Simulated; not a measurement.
# FeF3 (Pm-3m): single point with PBE

Aim: the single point of FeF3 with PBE.

All numbers are computed with an electronic-structure code; they aren't measurements. Logs are shortened: lines on timing, memory, paths and dates and some standing lists are left out, and cuts for length are marked.

## (1) Starting point

It takes space group Pm-3m (No. 221, cubic). Conventional cell: a = 3.976 Å, b = 3.976 Å, c = 3.976 Å, α = 90.00°, β = 90.00°, γ = 90.00°. Fe (site symmetry m-3m) is surrounded by 6 F at 1.99 Å. F (site symmetry 4/mmm) is surrounded by 2 Fe at 1.99 Å.

The cell comes from a database or a generator and needn't be the stable form of this composition.

## (2) Single point, PBE, collinear spin, ferromagnetic start

The input, input.yaml:

```yaml
crystal:
  lattice:
    - [3.9761597, 0.0, 0.0]
    - [0.0, 3.9761597, 0.0]
    - [0.0, 0.0, 3.9761597]
  atoms:
    - { symbol: Fe, position: [0.0, 0.0, 0.0], spin: 4.5 }
    - { symbol: F, position: [0.5, 0.0, 0.0] }
    - { symbol: F, position: [0.0, 0.0, 0.5] }
    - { symbol: F, position: [0.0, 0.5, 0.0] }
hamiltonian:
  xc: pbe
  pseudopotentials: { kind: paw }
magnetization:
  spin_polarized: true
kpoints:
  mp_grid: { grid: [7, 7, 7] }
scf:
  occupations: { method: fermi_dirac, width: 0.05 }
output:
  forces: true
  stress: true
  eigenvalues: true
```

Potentials or basis: built-in PAW.

Command:

```bash
> dft run input.yaml --threads 2 --pin off --max-ram 5120MiB --backend cpu --events-out ev --progress --plain --runs-dir out
```

What it wrote:

```text
Warning: where an SCF of this run starts from atoms to list the orders of its open shells, Fe (site 0, from 0) starts with 4.00 μB on its 3d shell, in the place of the 4.50 μB that the deck gives it: its open shells can hold no more by Hund's first rule. To start from spheres of the given moment, type scf.initial_density.shell_occupations: []
Warning: RAYON_NUM_THREADS=2 ignored (pool sized by the plan → 2); use --threads N
Engine: dft, aarch64-unknown-linux-gnu
Pseudopotentials: kind: paw
Pseudopotential: Fe, paw, valence charge 16, recommended cutoff 420 eV (normal), Fe.paw
Pseudopotential: F, paw, valence charge 7, recommended cutoff 420 eV (normal), F.paw
Functional definition: PBE
  parameter kappa = 0.804
  parameter beta = 0.06672455060314922
  exchange = pbe_x(kappa = kappa, mu = beta*pi^2/3)
  correlation = pbe_c(beta = beta)
Crystal: 4 atoms, lattice volume = 62.862 Å³
Basis set: ecut = 420 eV, 1237 PW (Γ), exchange–correlation on 54×54×54 points (8 copies of the dense FFT grid, shifted against one another)
Bands: 25, of which v1, the nominal top of the filled ones, is band 19 counted from 1 (18 counted from 0)
Symmetry: 48 space group operations
Space group: Pm-3m (ITA 221), of the structure as read, at distance tolerance 4.0e-5 Å
Magnetic group: BNS 221.92 (UNI 1594), of the structure as read, at distance tolerance 4.0e-5 Å
k-points: 20 of 343
Non-local potential: Fe, projectors of the file, l = 0: 3, l = 1: 2, l = 2: 3, l = 3: 1
Non-local potential: F, projectors of the file, l = 0: 2, l = 1: 2, l = 2: 1
PAW form: soft (Blöchl's): semilocal exchange-correlation on the pseudo side does not see the compensation charge
PAW one-centre angular grid: Fe, 590 points (default); XC on 64 Gauss nodes
PAW one-centre angular grid: F, 110 points (default); XC on 64 Gauss nodes
Initial density: superposition of atomic densities (chi_scale 0.1, normalization cell, long waves kept (reshape's long-wave potential 0.07 eV rms))
Starting moments: Σ|m| = 4.5 μB on 1 of 4 sites
Initial wavefunctions: pseudopotential atomic-orbital guess
Functional: x = pbe(κ = 0.804, μ = 0.2195149727645171), c = pbe(β = 0.06672455060314922)
SCF iter   1: F=—  HF=-6908.818499 eV  |F-HF|=—  |Δ(HF+E_count)|=         —  Δρ=2.07e-1 (↑8.69e-2 ↓2.07e-1)  dr2=4.71e1  dr2_m=2.54e0  M=3.283 μB ∫|m|=3.284 μB  β_m=0.30  ethr=3.10e-3  ⟨swp⟩=6.0  Hψ=4493  notcnv=0
Mixer restart at iter 1: flushing history
preconditioner: auto → none  [metal: Δε(μ)=0.053 eV  Ē_g=13.468 eV  σ=0.050 eV  W_gap=0.26  n_scr=18 (ndim 8)  ℏωp=25.2 eV  f_vac=0.281  D(μ)=4.62/eV (n_scr^D=56)  sad-step TF]
SCF iter   2: F=—  HF=-6905.622463 eV  |F-HF|=—  |Δ(HF+E_count)|=    3.20e0  Δρ=4.58e-2 (↑4.58e-2 ↓3.41e-2)  dr2=1.09e0  dr2_m=6.75e-1  M=4.453 μB ∫|m|=4.454 μB  β_m=0.30  ethr=3.10e-3  ⟨swp⟩=3.6  Hψ=2621  notcnv=0  defer=14
SCF iter   3: F=—  HF=-6905.341155 eV  |F-HF|=—  |Δ(HF+E_count)|=         —  Δρ=4.76e-2 (↑3.46e-2 ↓4.76e-2)  dr2=3.53e-1  dr2_m=7.98e-1  M=4.670 μB ∫|m|=4.672 μB  β_m=0.30  ethr=2.95e-3  ⟨swp⟩=2.4  Hψ=1728  notcnv=0  defer=18
Mixer restart at iter 3: flushing history
SCF iter   4: F=—  HF=-6905.408155 eV  |F-HF|=—  |Δ(HF+E_count)|=         —  Δρ=3.25e-2 (↑2.73e-2 ↓3.25e-2)  dr2=6.94e-2  dr2_m=4.75e-1  M=4.704 μB ∫|m|=4.707 μB  β_m=0.30  ethr=9.54e-4  ⟨swp⟩=2.6  Hψ=1889  notcnv=0  defer=19
Mixer restart at iter 4: flushing history
SCF iter   5: F=—  HF=-6905.210173 eV  |F-HF|=—  |Δ(HF+E_count)|=         —  Δρ=1.77e-2 (↑1.64e-2 ↓1.77e-2)  dr2=1.17e-1  dr2_m=1.32e-1  M=4.610 μB ∫|m|=4.614 μB  β_m=0.30  ethr=1.88e-4  ⟨swp⟩=2.2  Hψ=1813  notcnv=0  defer=19
Mixer restart at iter 5: flushing history
SCF iter   6: F=—  HF=-6905.253551 eV  |F-HF|=—  |Δ(HF+E_count)|=   4.34e-2  Δρ=2.56e-2 (↑1.70e-2 ↓2.56e-2)  dr2=5.66e-2  dr2_m=2.42e-1  M=4.814 μB ∫|m|=4.819 μB  β_m=0.65  ethr=1.88e-4  ⟨swp⟩=2.8  Hψ=1833  notcnv=0  defer=19
SCF iter   7: F=—  HF=-6905.556711 eV  |F-HF|=—  |Δ(HF+E_count)|=   3.03e-1  Δρ=2.09e-2 (↑1.51e-2 ↓2.09e-2)  dr2=5.91e-2  dr2_m=1.75e-1  M=4.949 μB ∫|m|=4.956 μB  β_m=0.22  ethr=1.53e-4  ⟨swp⟩=2.5  Hψ=2125  notcnv=0  defer=20
SCF iter   8: F=—  HF=-6905.652566 eV  |F-HF|=—  |Δ(HF+E_count)|=   9.59e-2  Δρ=1.07e-2 (↑9.87e-3 ↓1.07e-2)  dr2=6.79e-3  dr2_m=5.70e-2  M=4.954 μB ∫|m|=4.961 μB  β_m=0.57  ethr=1.53e-4  ⟨swp⟩=2.6  Hψ=1826  notcnv=0  defer=20
SCF iter   9: F=—  HF=-6905.688427 eV  |F-HF|=—  |Δ(HF+E_count)|=   3.59e-2  Δρ=1.18e-2 (↑7.08e-3 ↓1.18e-2)  dr2=3.11e-2  dr2_m=4.46e-2  M=4.996 μB ∫|m|=5.006 μB  β_m=0.50  ethr=1.83e-5  ⟨swp⟩=2.9  Hψ=2430  notcnv=0  defer=20
SCF iter  10: F=—  HF=-6905.700591 eV  |F-HF|=—  |Δ(HF+E_count)|=   1.22e-2  Δρ=5.27e-3 (↑3.57e-3 ↓5.27e-3)  dr2=5.54e-3  dr2_m=9.76e-3  M=4.994 μB ∫|m|=5.003 μB  β_m=0.75  ethr=1.83e-5  ⟨swp⟩=2.0  Hψ=1863  notcnv=0  defer=20
SCF iter  11: F=—  HF=-6905.702469 eV  |F-HF|=—  |Δ(HF+E_count)|=   1.88e-3  Δρ=9.67e-4 (↑6.12e-4 ↓9.67e-4)  dr2=1.10e-4  dr2_m=3.13e-4  M=4.993 μB ∫|m|=5.002 μB  β_m=0.86  ethr=1.50e-5  ⟨swp⟩=2.0  Hψ=1677  notcnv=0  defer=20
SCF iter  12: F=—  HF=-6905.702440 eV  |F-HF|=—  |Δ(HF+E_count)|=   2.83e-5  Δρ=1.32e-4 (↑1.32e-4 ↓1.17e-4)  dr2=5.65e-7  dr2_m=8.20e-6  M=4.993 μB ∫|m|=5.001 μB  β_m=0.87  ethr=2.99e-7  ⟨swp⟩=2.5  Hψ=1858  notcnv=0  defer=20
SCF iter  13: F=—  HF=-6905.702907 eV  |F-HF|=—  |Δ(HF+E_count)|=   4.67e-4  Δρ=5.61e-5 (↑5.61e-5 ↓5.53e-5)  dr2=2.27e-6  dr2_m=7.73e-7  M=4.993 μB ∫|m|=5.001 μB  β_m=0.70  ethr=1.53e-9  ⟨swp⟩=3.1  Hψ=2264  notcnv=0  defer=20
SCF iter  14: F=—  HF=-6905.702908 eV  |F-HF|=—  |Δ(HF+E_count)|=   8.78e-7  Δρ=2.60e-5 (↑2.24e-5 ↓2.60e-5)  dr2=5.15e-7  dr2_m=1.08e-7  M=4.993 μB ∫|m|=5.001 μB  β_m=0.85  ethr=1.53e-9  ⟨swp⟩=2.0  Hψ=1491  notcnv=0  defer=20
SCF iter  15: F=—  HF=-6905.702908 eV  |F-HF|=—  |Δ(HF+E_count)|=   4.43e-7  Δρ=4.36e-6 (↑4.36e-6 ↓3.73e-6)  dr2=1.04e-8  dr2_m=6.74e-10  M=4.993 μB ∫|m|=5.001 μB  β_m=0.83  ethr=1.39e-9  ⟨swp⟩=2.0  Hψ=1552  notcnv=0  defer=20
SCF iter  16: F=-6905.702908 eV  HF=-6905.702908 eV  |F-HF|=4.42e-9  |Δ(HF+E_count)|=   1.66e-8  Δρ=2.44e-6 (↑9.78e-7 ↓2.44e-6)  dr2=5.30e-9  dr2_m=6.35e-10  M=4.993 μB ∫|m|=5.001 μB  ethr=2.82e-11  ⟨swp⟩=3.8  Hψ=3454  notcnv=0
SCF 1 converged in 16 iterations: F = -6905.702908 eV  dr2 = 5.30e-9
SCF converged after 16 iterations
Magnetization: 4.9928 μB (20.9964 up, 16.0036 down)
Absolute magnetization: 5.0012 μB (∫|ρ↑−ρ↓|, with the PAW one-centre terms)
Spin contamination: 0.0032 ħ² per cell (⟨S²⟩ above its minimum at these occupations)
Per-site moments (μB) at R_I (Å): [(3.9894276017986994, 0.8200829381250001), (0.2121727423820388, 0.8200829381250001), (0.2121727423820378, 0.8200829381250001), (0.21217274238203782, 0.8200829381250001)]
Free energy (F): -6905.702908 eV
Harris-Foulkes:  -6905.702908 eV  (|F-HF|=4.42e-9)
Internal energy: -6905.701166 eV  (E = F + TS)
E sigma→0 (E₀):  -6905.702037 eV
Entropy (-TS):   -0.001743 eV (-0.436 meV/atom)
Fermi energy:    1.668854 eV
--- Per-component energies (eV) ---
  E_band       = -661.240730
  E_kinetic    = 945.166801
  E_local      = -5855.482681  (includes V_loc(G=0)·N_el)
  E_nonlocal   = 447.336329
  E_hartree    = 2372.670872
  E_xc         = -350.445448
  E_vxc        = -449.351279  (∫ρ·V_xc dr)
  E_paw        = -1967.645468  (= ΣΔE_a)
  E_vpaw       = -494.257112  (= ΣTr[D̂ρ^β])
  E_aug_tail   = 0.007162  (compensation charges beyond the density's cutoff)
  E_ewald      = -2497.308732
  E_smearing   = -0.001743  (= −TS)
  E_closure    = 0.000000  (closes the sum)
  Σ components = -6905.702908   (vs F -6905.702908, Δ=0.00e0)
--- Forces (eV/Å), atoms counted from 1 ---
  atom   1  Fe    -0.00000000     0.00000000    -0.00000000
  atom   2  F     -0.00000000    -0.00000000     0.00000000
  atom   3  F      0.00000000    -0.00000000     0.00000000
  atom   4  F      0.00000000     0.00000000     0.00000000
  max |Σ_I F_I| component: 2.04e-29 eV/Å
--- Stress (GPa, compression-positive) ---
       -3.934877       0.000000       0.000000
        0.000000      -3.934877       0.000000
        0.000000       0.000000      -3.934877
  P = ⅓ Tr σ = -3.9349 GPa (-39.349 kbar)
--- Band table (eV; the first three rows and the last of 40) ---
  k-point 0 ↑: bands = ["-89.6474", "-55.5988", "-55.5988", "-55.5988", "-20.9851", "-20.3703", "-20.3703", "-3.4822", "-3.4822", "-3.4822", "-2.6768", "-2.6768", "-2.6768", "-2.0660", "-2.0660", "-1.1035", "-1.1035", "-1.1035", "-1.0807", "-1.0807", "-1.0807", "6.4565", "11.7981", "16.0408", "16.0408"]
  k-point 1 ↑: bands = ["-89.6474", "-55.5991", "-55.5988", "-55.5988", "-20.9512", "-20.3787", "-20.3694", "-4.0329", "-3.4696", "-3.4696", "-2.7861", "-2.7861", "-2.6761", "-2.0658", "-1.8380", "-1.1029", "-1.0921", "-1.0921", "-0.9687", "-0.9687", "-0.8830", "6.7899", "11.8507", "14.8261", "16.0684"]
  k-point 2 ↑: bands = ["-89.6474", "-55.5997", "-55.5988", "-55.5988", "-20.8690", "-20.4028", "-20.3672", "-4.8247", "-3.4280", "-3.4280", "-3.0062", "-3.0062", "-2.6745", "-2.0653", "-1.7976", "-1.1505", "-1.0869", "-1.0869", "-0.7351", "-0.7351", "-0.3645", "7.6925", "11.5559", "14.2800", "16.1634"]
  k-point 19 ↓: bands = ["-84.5410", "-50.6168", "-50.6168", "-50.6168", "-20.0517", "-20.0187", "-20.0187", "-4.6840", "-3.5128", "-3.5128", "-2.5188", "-2.4968", "-2.4968", "-0.2129", "-0.2129", "-0.1895", "2.8209", "2.8287", "2.8287", "4.7549", "4.7549", "11.9598", "12.8828", "13.5238", "13.5238"]
```

It took 3.3 s on 2 threads of Arm Neoverse V2, shared host; peak memory 0.33 GiB.

What came out:

| Quantity | Value |
| --- | --- |
| Free energy | -6905.7029 eV |
| Pressure | -3.9 GPa |
| Band gap on the k mesh | 0.35 eV, indirect (least direct gap 1.03 eV) |
| Net moment | 4.99 μB per cell |
| Absolute moment | 5.00 μB per cell |
| Site moments | Fe +3.99; F +0.21 μB |

Caveat: odd divisions of the mesh miss points on the zone boundary, where band edges often lie, so the gap on the mesh can be too wide; the pressure holds a Pulay correction of +0.6 GPa for the finite cutoff; a cell with one magnetic atom can't hold antiferromagnetic order, which such compounds often take. PBE gaps usually lie below the measured ones, often by a third to a half.
